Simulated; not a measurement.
# SiO2 with arsenic replacing Si — gradients and hyperfine constants around a point defect

Defect: arsenic replacing Si, neutral cell, 54 atoms; a supercell of SiO2 (quartz type, P3_221) built from a diffraction structure from the COD, with the ions relaxed around the defect (PBE).

```yaml
crystal:
  lattice:
    - [7.37454, 4.25769, 0.00000]
    - [-7.37454, 4.25769, 0.00000]
    - [0.00000, 0.00000, 10.81680]
  atoms:
    - { symbol: As, position: [0.17711, 0.87186, 0.32949] }
    - { symbol: Si, position: [0.15068, 0.83953, 0.83406] }
    - { symbol: Si, position: [0.48870, 0.50947, 0.33069] }
    - { symbol: Si, position: [0.48779, 0.51364, 0.83361] }
    - { symbol: Si, position: [0.81651, 0.17576, 0.33163] }
    - { symbol: Si, position: [0.82259, 0.17911, 0.83193] }
    - { symbol: Si, position: [0.15344, 0.30558, 0.16680] }
    - { symbol: Si, position: [0.16229, 0.33042, 0.67249] }
    - { symbol: Si, position: [0.49372, 0.97013, 0.15856] }
    - { symbol: Si, position: [0.48468, 0.97510, 0.66564] }
    - { symbol: Si, position: [0.82669, 0.64260, 0.16648] }
    - { symbol: Si, position: [0.81745, 0.64138, 0.66590] }
    - { symbol: Si, position: [0.35303, 0.17294, 0.00024] }
    - { symbol: Si, position: [0.35290, 0.18709, 0.51227] }
    - { symbol: Si, position: [0.70930, 0.84905, 0.99647] }
    - { symbol: Si, position: [0.68450, 0.84283, 0.49929] }
    - { symbol: Si, position: [0.02239, 0.50658, 0.00075] }
    - { symbol: Si, position: [0.02168, 0.51244, 0.49625] }
    - { symbol: O, position: [0.17620, 0.04900, 0.42852] }
    - { symbol: O, position: [0.21944, 0.03830, 0.89354] }
    - { symbol: O, position: [0.56023, 0.70950, 0.38848] }
    - { symbol: O, position: [0.57659, 0.71652, 0.88942] }
    - { symbol: O, position: [0.89322, 0.37939, 0.38646] }
    - { symbol: O, position: [0.88548, 0.37571, 0.89316] }
    - { symbol: O, position: [0.28912, 0.81265, 0.20022] }
    - { symbol: O, position: [0.28390, 0.84959, 0.72306] }
    - { symbol: O, position: [0.62222, 0.51797, 0.21938] }
    - { symbol: O, position: [0.61567, 0.51063, 0.72219] }
    - { symbol: O, position: [0.95139, 0.17886, 0.22329] }
    - { symbol: O, position: [0.95833, 0.19522, 0.72100] }
    - { symbol: O, position: [0.48648, 0.10238, 0.05202] }
    - { symbol: O, position: [0.47837, 0.10221, 0.55490] }
    - { symbol: O, position: [0.83516, 0.77315, 0.05342] }
    - { symbol: O, position: [0.81304, 0.77243, 0.55856] }
    - { symbol: O, position: [0.14840, 0.42790, 0.05294] }
    - { symbol: O, position: [0.15236, 0.44198, 0.55367] }
    - { symbol: O, position: [0.22984, 0.17620, 0.11526] }
    - { symbol: O, position: [0.25950, 0.21581, 0.63407] }
    - { symbol: O, position: [0.58741, 0.85809, 0.10792] }
    - { symbol: O, position: [0.55310, 0.84392, 0.60812] }
    - { symbol: O, position: [0.90047, 0.51285, 0.11487] }
    - { symbol: O, position: [0.89219, 0.51618, 0.60579] }
    - { symbol: O, position: [0.28713, 0.43685, 0.27492] }
    - { symbol: O, position: [0.28835, 0.46529, 0.78249] }
    - { symbol: O, position: [0.61387, 0.09984, 0.27377] }
    - { symbol: O, position: [0.62018, 0.10038, 0.77575] }
    - { symbol: O, position: [0.94873, 0.76947, 0.28242] }
    - { symbol: O, position: [0.94933, 0.76586, 0.77738] }
    - { symbol: O, position: [0.48459, 0.37411, 0.43867] }
    - { symbol: O, position: [0.47425, 0.37411, 0.94155] }
    - { symbol: O, position: [0.80894, 0.04534, 0.44387] }
    - { symbol: O, position: [0.83353, 0.04887, 0.93764] }
    - { symbol: O, position: [0.16035, 0.71578, 0.44375] }
    - { symbol: O, position: [0.15002, 0.70561, 0.94139] }
```

Atom numbers follow the list; atoms alike are taken as one site, whose name carries the number of the first.

The defect sits at fractional position (0.1771, 0.8719, 0.3295).

The numbers come from a DFT calculation (r2SCAN, plane waves and PAW, scalar-relativistic, collinear spin, 500 eV cutoff, Γ-centred 3×3×2 k-points, Fermi–Dirac smearing 0.01 eV). Start moments as typed (μB): 1 on each As, none on the rest.

Conventions: |V_zz| ≥ |V_yy| ≥ |V_xx|, η = (V_xx − V_yy)/V_zz, C_Q = eQV_zz/h.

Moments used: Q(75As) = 311.0 mb; Q(17O) = -25.58 mb. A dash for C_Q marks nuclei without such a moment.

A_iso = (2μ₀/3) g_e μB g_N μN ρ_s(0)/(2S h), the Fermi-contact part, from the all-electron spin density at the nucleus; none is given for heavy atoms that carry spin.

The last gradient column comes from a run on the pure host: its own cell of 9 atoms at the same lattice, r2SCAN, 6×6×5 k-points, ions relaxed with PBE. Small differences can come from the two k-meshes. The host run has forces up to 0.3 eV/Å, so its positions are off equilibrium and its gradients hang on them. Its pressure is -3 GPa.

(1) List the sites by distance from the defect with their parameters.

## Answers

(1) The cell carries 1 unpaired electron (S = 1/2).

| site | atoms alike | distance (Å) | V_zz (10²¹ V/m²) | η | C_Q (MHz) | V_zz (η) in the pure host | m (μB) | A_iso (MHz) |
| --- | --- | --- | --- | --- | --- | --- | --- | --- |
| As | 1 | 0.00 | -11.92 | 0.57 | -89.6 | Si 0.64 (0.60) | 0.11 | 4250.7 (75As) |
| O47 | 1 | 1.76 | 12.78 | 0.33 | -7.91 | 9.22 (0.25) | 0.03 | -36.3 (17O) |
| O53 | 1 | 1.77 | 13.17 | 0.31 | -8.14 | 9.22 (0.25) | 0.03 | -62.0 (17O) |
| O19 | 1 | 1.85 | 9.74 | 0.76 | -6.02 | 9.22 (0.25) | 0.22 | -115.7 (17O) |
| O25 | 1 | 1.90 | 9.05 | 0.94 | -5.60 | 9.22 (0.25) | 0.24 | -108.6 (17O) |
| Si9 | 1 | 3.02 | 0.91 | 0.73 | – | 0.64 (0.60) | 0.00 | 13.8 (29Si) |
| Si14 | 1 | 3.06 | 0.48 | 0.22 | – | 0.64 (0.60) | 0.00 | 9.8 (29Si) |
| Si11 | 1 | 3.16 | -0.88 | 0.84 | – | 0.64 (0.60) | 0.00 | -3.3 (29Si) |
| Si18 | 1 | 3.21 | -0.33 | 0.93 | – | 0.64 (0.60) | 0.00 | -24.0 (29Si) |
| O22 | 1 | 6.36 | 9.03 | 0.25 | -5.59 | 9.22 (0.25) | 0.00 | 0.0 (17O) |
| Si6 | 1 | 7.19 | -0.47 | 0.61 | – | 0.64 (0.60) | 0.00 | -0.1 (29Si) |

The nearest sites are listed, then the nearest (where missing) and the farthest of each element: 11 of 54 sites, with |V_zz| up to 9.65 on the others.

Against the pure host, among the host's own atoms, the gradient tensor moves most on O19 at 1.85 Å, by 6.25 along its most changed direction (V_zz from 9.22 to 9.74); on Si6, the farthest listed (7.19 Å), it moves by 0.31. On Si9, Si14, Si11, Si18 and Si6 the largest value lies along another axis than in the host, so the two V_zz can't be compared directly.

The impurity has 4 O at 1.76–1.90 Å.

The defect repeats with the cell of 54 atoms, so it feels its images. O22 and Si6 lie about as near to a second image as to the first, so V_zz and η there (zeros too) aren't those beside a lone defect. The program didn't check the stability of this electronic state in full, so a lower one may lie near. The run lost most of its start moments on As; a state with other moments may lie lower. Where η is near 1 the sign of V_zz means little. At these positions the forces reach 0.5 eV/Å with r2SCAN. Semilocal functionals spread defect spins too far and underestimate core polarisation.

Run times: of two timed runs behind this (inputs of 9 to 54 atoms), the shorter needed 30 s of wall time and the longer 4.7 min, on 1 to 4 threads of Arm Neoverse V2 or Intel Xeon Platinum 8488C (Sapphire Rapids). Launch command of the longer: `dft run input.yaml --threads 4 --pin off --max-ram 10240MiB --backend cpu --events-out ev --progress --plain --runs-dir out`. The machines were shared, and the program was a development build.
